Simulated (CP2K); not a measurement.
TiSe:

```
Ti Se
1.0
     3.40340    0.00000    0.00000
     0.00000    3.40340    0.00000
     0.00000    0.00000    3.40340
Ti Se
1 1
Direct
  0.00000 0.00000 0.00000
  0.50000 0.50000 0.50000
```

The cell comes from a database or a generator and needn't be the stable form of this composition.

Base run:

| Quantity | Value |
| --- | --- |
| Program | CP2K 2026.2 |
| Functional | PBE |
| Potentials or basis | POTENTIAL_UZH Ti GTH-PBE-q12, Se GTH-PBE-q6; TZVP-MOLOPT-PBE-GTH basis |
| Density cutoff | 9184 eV |
| k mesh | 8 × 8 × 8 |
| Occupations | fermi-dirac, width 0.05 eV |
| Spin | no spin polarisation |

Its results: band gap on the k mesh none (metal or under the smearing width); pressure -13.7 GPa.

**Question.** The run is repeated on the same cell with these changes: functional from PBE to HLE16. What comes out?

**Answer.** Band gap on the k mesh none (metal or under the smearing width); pressure -25.2 GPa.

Caveats: the basis of atomic orbitals isn't converged, which shifts pressures, moduli and gaps; the potentials were made for a functional far from this one (some runs); the potentials were made for another functional, which shifts forces and pressure (some runs).

Wall time of the runs with 2 atoms in the input: PBE single point, 35 s; HLE16 single point, 37 s. They ran on one thread of Arm Neoverse V2. Launch command: `OMP_NUM_THREADS=1 cp2k.psmp -i tise_scf.inp -o tise_scf.out`. This isn't a like-for-like benchmark. The hosts were shared with other jobs.
